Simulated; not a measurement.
**Which arrangement of a defect in cubic perovskite SrSnO3 is lowest?**

Calculated with an electronic-structure code (density functional theory, PAW, plane waves); no spin–orbit coupling unless a column names it. Supercell Sr8Sn8O24Al, charge 0, a = 8.117 Å, b = 8.117 Å, c = 8.117 Å, α = 90.00°, β = 90.00°, γ = 90.00°, the single k point (¼, ¼, ¼). All starts hold the same atoms, so total energies compare directly. Each was relaxed with PBEsol in a fixed cell.

Starts (places in fractions of the cell):
- start 1: Al started in the widest void at (0.500, 0.750, 0.500)
- start 2: Al started on an O site and O started in the widest void, 2.03 Å apart at the start at (0.250, 0.250, 0.500; 0.250, 0.500, 0.500)
- start 3: Al started on a Sn site and Sn started in the widest void, 2.87 Å apart at the start at (0.250, 0.250, 0.250; 0.500, 0.250, 0.500)
- start 4: Al started at a second open point at (0.250, 0.500, 0.500)

**Question.** Which start is likely to end lowest, and by about how much?

**Answer.** PBEsol: start 2, by 0.05 eV over the next.

```tsv
start	PBEsol energy above the lowest (eV)	moment (μB, PBEsol)	nearest atoms at the end (Å)
start 1	1.85	1.0	O 1.88, O 1.88, O 1.91, O 1.91
start 2	0.00	1.0	O 1.75, O 1.76, O 1.77, O 1.89
start 3	0.05	1.0	O 1.79, O 1.83, O 1.84, O 1.96
start 4	1.46	1.0	O 1.81, O 1.81, O 1.94, O 2.04
```

 The two lowest structures lie within 0.05 eV by PBEsol, inside the errors of such a cell. In start 2 an atom moved over 1.2 Å, so the end is another structure than the start's name says.

Nearest atoms count from the first placed atom, else from the first vacant site. Each end is a point of small forces, not tested as a minimum, and a lower structure may exist that no start reached. The ideal cubic host may itself distort, and open points of one kind can be equal by symmetry.

Time and hardware: 4 timed runs behind this (PBEsol relaxation; inputs of 41 atoms) took 16 to 32 s of wall time each, on one NVIDIA GB300 GPU, with 8 threads of Arm Neoverse V2. Launch command: `dft run in.yaml --threads 8 --pin off --max-ram 118750MiB --runs-dir r --events-out ev --progress --plain --backend cuda --devices 0,`. The machines were shared with other jobs. The program was a development build.
